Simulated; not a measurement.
**Relaxing As3P**

Theory: DFT PBE, scalar-relativistic, plane waves, PAW. Cutoff 420 eV, Γ-centred k mesh, Gaussian smearing, no spin polarisation in the final step.

A relaxed cell is given with its space group left out.

```
P As
1.0
     3.03998    1.75514    4.85507
    -3.03998    1.75514    4.85507
     0.00000   -3.51027    4.85507
P As
2 6
Direct
  0.50000 0.50000 0.50000
  0.00000 0.00000 0.00000
  0.01341 0.48659 0.75000
  0.75000 0.01341 0.48659
  0.48659 0.75000 0.01341
  0.98659 0.51341 0.25000
  0.25000 0.98659 0.51341
  0.51341 0.25000 0.98659
```

Formation energies are uncorrected and refer to the elements' standard structures at the same level.

Question: What space group does it have?

Answer: R-3c (No. 167). Conventional cell: a = 6.080 Å, c = 14.565 Å. Around P lie 6 As at 2.57 Å; As has 2 P at 2.57 Å, 2 As at 2.77 Å, 2 As at 3.00 Å and 4 As at 3.32 Å.

Question: How far does it lie from the elements in energy?

Answer: 0.33 eV/atom.

Question: Is it a metal?

Answer: Yes, bands cross the Fermi level on the 12×12×12 mesh.

The final run used a 12×12×12 mesh on its 8-atom cell and 0.10 eV smearing. The k mesh leaves about 4 meV/atom of noise in metals. The cell came from a trial start, so As3P may not exist in this structure.

Cost: 4 runs of about 10 core-minutes in all, on Arm Neoverse V2 (shared hosts).